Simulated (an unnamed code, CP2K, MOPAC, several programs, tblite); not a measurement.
**In3GaAs4 from cheap methods to r2SCAN**

In3GaAs4 is computed with 8 methods, up to r2SCAN.

Computed with MOPAC, tblite, CP2K, the unnamed code (versions at each run) (no spin polarisation, static lattice; gaps from single points on the cell relaxed beforehand with r²SCAN, unless a step's input says otherwise).

### 1 The structure to begin with

It takes space group P-4m2 (No. 115, tetragonal). The conventional cell has a = 4.237 Å, b = 4.237 Å, c = 12.029 Å, α = 90.00°, β = 90.00°, γ = 90.00°. Ga (site symmetry -4m2) has 4 As at 2.50 Å in its first shell of neighbours. Around As (site symmetry 2mm) lie 2 Ga at 2.50 Å and 2 In at 2.63 Å. In (site symmetry 2mm) is surrounded by 4 As at 2.63 Å. Around As (site symmetry 2mm) lie 4 In at 2.63 Å. In (site symmetry -4m2) has 4 As at 2.63 Å in its first shell of neighbours.

Coordinates:

```xyz
8
Lattice="4.2371 0.0000 0.0000 0.0000 4.2371 0.0000 0.0000 0.0000 12.0291" Properties=species:S:1:pos:R:3 pbc="T T T"
Ga    0.0000    0.0000    0.0000
As    0.0000    2.1185    1.3355
In    2.1185    2.1185    2.9017
As    2.1185    0.0000    4.4576
In    0.0000    0.0000    6.0146
As    0.0000    2.1185    7.5715
In    2.1185    2.1185    9.1274
As    2.1185    0.0000   10.6936
```

The structure type (ordered alloy on zincblende lattice) is imposed and need not be the compound's stable one.

**Question.** The methods are PM6, PM7, GFN2-xTB (tblite), PBE/DZVP, PBE/SZV, coarse PBE, PBE, r2SCAN. What gap does r2SCAN give on this cell, and which other methods (full PBE left aside) come nearest to r2SCAN and farthest in gap, volume and bulk modulus?

| quantity | value |
| --- | --- |
| r2SCAN | gap 0.16 eV, 26.99 Å³/atom, B₀ 60 GPa |
| gap: nearest and farthest of the other methods | GFN2-xTB (tblite), PBE/DZVP, PBE/SZV, coarse PBE (about 0.16 eV off); PM7 (+5.64 eV) |
| volume: nearest and farthest of the other methods | PM7 (-1.2 %), PBE/SZV (+8.6 %) |
| bulk modulus: nearest and farthest of the other methods | PBE/DZVP, PBE/SZV (about 15 % off); PM7 (+53 %) |

**Reading.** For the gap (full PBE left aside), GFN2-xTB (tblite), PBE/DZVP, PBE/SZV, coarse PBE tie for nearest to r2SCAN, all without the gap that it finds; PM7 is farthest. Among the 3 methods compared for the volume (full PBE left aside), PM7 is nearest to r2SCAN and PBE/SZV farthest. For the bulk modulus (full PBE left aside), PBE/DZVP, PBE/SZV tie for nearest to r2SCAN; PM7 is farthest. A minimal basis or a coarse cutoff and mesh shifts results by its own error, so closeness to r2SCAN can be chance. Cluster runs see only the k-points that fold onto the zone centre, so their gaps can miss the band edges. No volume is given for PM6, GFN2-xTB (tblite), coarse PBE, which can hide a larger miss. CPU times: 72 s (r2SCAN). GFN2-xTB (tblite), PBE/DZVP, PBE/SZV, coarse PBE, PBE disagree with r2SCAN even on whether there is a gap. r2SCAN is a yardstick, not the truth: it usually gives gaps below the measured ones. Spin-orbit coupling is left out throughout, and with elements this heavy it can close so small a gap.

Hardware for the timed runs behind this: 1 to 2 threads of Arm Neoverse V1. The hosts were shared with other jobs. The unnamed code was a development build.
